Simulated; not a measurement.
A run on YB₃N₄, ordered on the wurtzite lattice (Cm) with 8 atoms a cell (no longer in that coordination) left the output below. Cell and atoms come from a relaxation with r2SCAN.

Structure:
```
CELL_PARAMETERS angstrom
4.80160 -1.35843 0.63533
4.80160 1.35843 0.63533
-1.58113 0.00000 5.08661
ATOMIC_POSITIONS crystal
B 0.94953 0.94953 0.16908
B 0.26412 0.26412 0.94222
N 0.80041 0.80041 0.10305
N 0.10668 0.10668 0.79190
B 0.52064 0.52064 0.84322
Y 0.72018 0.72018 0.50053
N 0.36660 0.36660 0.73162
N 0.52184 0.52184 0.16836
```

Output, abridged:
```
scf.n_extra_bands = 6 over 20 filled bands (N_el = 40.0): the run solves 26 bands
Pseudopotential: B, paw, valence charge 3, recommended cutoff 420 eV
Pseudopotential: N, paw, valence charge 5, recommended cutoff 420 eV
Pseudopotential: Y, paw, valence charge 11, recommended cutoff 420 eV
Crystal: 8 atoms, lattice volume = 69.086 Å³
Basis set: ecut = 420 eV, 1363 PW (Γ)
Bands: 26, of which v1, the nominal top of the filled ones, is band 20 counted from 1 (19 counted from 0)
Symmetry: 2 space group operations
Space group: Cm (ITA 8)
k-points: 172 of 600 (time reversal used)
preconditioner: auto → none  [insulator: Δε(μ)=0.461 eV  σ=0.020 eV  ℏωp=27.5 eV]
SCF converged after 7 iterations
Free energy (F): -5858.514208 eV
Internal energy: -5858.514059 eV  (E = F + TS)
E sigma→0 (E₀):  -5858.514133 eV
Entropy (-TS):   -0.000149 eV (-0.019 meV/atom)
Fermi energy:    11.544344 eV
--- Per-component energies (eV) ---
  E_band       = -4.805598
  E_kinetic    = 989.672816
  E_local      = -1360.665552
  E_nonlocal   = 265.751860
  E_hartree    = 432.240554
  E_xc         = -514.360422
  E_vxc        = -624.933491
  E_paw        = -3571.405173
  E_vpaw       = -139.111287
  E_ewald      = -2099.748538
  E_smearing   = -0.000149
--- Forces (eV/Å), atoms counted from 1 ---
  atom   1  B       0.09148      0.00000      0.04717
  atom   2  B     -0.01075      0.00000      0.00122
  atom   3  N     -0.14118      0.00000    -0.04658
  atom   4  N     -0.02742      0.00000    -0.01767
  atom   5  B       0.06589      0.00000      0.06956
  atom   6  Y     -0.04441      0.00000    -0.01190
  atom   7  N     -0.01770      0.00000    -0.02233
  atom   8  N       0.08405      0.00000    -0.01952
--- Stress (GPa, compression-positive) ---
        3.137934       0.000000       0.605941
        0.000000       3.526685       0.000000
        0.605979       0.000000       2.444758
  P = ⅓ Tr σ = 3.0365 GPa (30.365 kbar)
--- Band table (eV; the first three rows and the last of 172) ---
  k-point 0: bands = […, 8.1710, 8.6870, 8.7676, 9.2405, 10.3613, 11.2974, 11.9147, 14.1998, 16.1621, 16.6499, …]
  k-point 1: bands = […, 8.2503, 8.6711, 8.6976, 9.1742, 10.2734, 11.3305, 11.7974, 14.3988, 16.1351, 16.7377, …]
  k-point 2: bands = […, 7.8963, 8.6078, 8.6380, 9.3383, 10.1169, 11.3964, 11.6492, 14.5664, 16.2940, 16.9760, …]
  k-point 171: bands = […, 7.7138, 8.5095, 8.5293, 8.7754, 9.3039, 11.4617, 12.0333, 15.1911, 15.6851, 16.3770, …]
```

**Question.** Which of these blocks stood in the input: relax, gw, phonons, dielectric, magnetization (spin_orbit)?

**Answer.** None of them. A single point prints forces and stress when the output block asks for them.

**Question.** Which k mesh was typed?

**Answer.** 10×10×6, Γ-centred. The answer isn't unique; the calculation gave this one.

**Question.** How were the bands filled?

**Answer.** With smearing of width σ = 0.02 eV (Fermi-Dirac in this run).

**Question.** Which functional?

**Answer.** PBE. There is no exchange loop, so no exact exchange. The compression on the r2SCAN cell fits PBE, which tends to larger cells. The lines shown narrow the functional down without fixing it; this is the one that was run.

The PBE gap is indirect, 0.14 eV (M₂ to A), below the direct gap of 0.18 eV at A.

Run as `dft run input.yaml --threads 4 --pin off --max-ram 6451MiB --backend cpu --events-out ev --progress --plain --runs-dir out`. It took 11 s on 4 threads of Arm Neoverse V2, on a shared host, load about 0.5 per core; peak host memory 0.53 GiB.

These are computed values for a spin-unpolarised cell that may be hypothetical; none is a measurement.
